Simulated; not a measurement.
**rocksalt-structured HgS**

The computed numbers are results of PBE, scalar-relativistic (no spin polarisation) in a plane-wave PAW code at 420 eV, Γ-centred 10×10×10 mesh, 0.05 eV Gaussian smearing. The datasets are the program's generated set soft_2.

```
Hg S
1.0
     0.00000    2.78420    2.78420
     2.78420    0.00000    2.78420
     2.78420    2.78420    0.00000
Hg S
1 1
Direct
  0.50000 0.50000 0.50000
  0.00000 0.00000 0.00000
```

The start was a prototype's sites filled with these elements. The Crystallography Open Database lists the compound in space groups P3221, F-43m, so this is a trial structure.

The run above is the reference. The same cell was run again with other input settings; several of them aren't fit for production, so the rows show the settings' effect and aren't properties of the material.

```tsv
keys changed	outcome	ΔE (meV/atom)	P (GPa)	gap on the mesh (eV)	cell moment (μB)	largest force component (eV/Å)	SCF iterations	rough core-seconds	new warnings
none (reference)	converged	0.0	0.0	metal	–	0.000	–	–	–
scf.algorithm: "density_mixing"; scf.eigensolver.kind: "davidson"; basis.precision: "f64"	converged	0.0	0.0	metal	–	0.000	6	2.6	–
scf.mixing.algorithm: "anderson"; scf.mixing.beta: 0.1; scf.mixing.ndim: 8; scf.convergence.dr2_threshold: 1e-06	converged	0.0	0.0	metal	–	0.000	6	1.6	force scf threshold loose; stress scf threshold loose
```

These changes also left energy (to 0.1 meV/atom), pressure, gap, moment and forces as in the reference: scf.initial_density.chi_scale: 0.0; scf.n_extra_bands: 8 | scf.occupations.width: 0.05 → null; scf.occupations.method: "gaussian" → "tetrahedron"; kpoints.mp_grid.grid: [10, 10, 10] → [12, 12, 12] | scf.mixing.algorithm: "broyden"; scf.mixing.beta: 0.2.

ΔE is the energy with the smearing extrapolated to zero. It is left out where the change alters the Hamiltonian or the spin treatment. The varied runs start from atomic densities (corrected by the program's trained start where that serves), with the default search for lower states unless a row changes it.

Task: What happens with these changes: hamiltonian.xc: "pbe" → "r2scan"; scf.occupations.method: "gaussian" → "methfessel_paxton"; scf.occupations.width: 0.05 → 0.3?

Result: outcome converged, P (GPa) -1.9, gap on the mesh (eV) metal, largest force component (eV/Å) 0.000, SCF iterations 6, rough core-seconds 4, new warnings cutoff below recommended.

1 further run (cut off, refused for memory, with changed atoms or starts, or in doubt) is left out.

Of the reference: No spin–orbit coupling, a notable omission for heavy elements.

Hardware used for the timed runs behind this: 2 threads of Arm Neoverse V2. The hosts were shared, and the program was a development build.
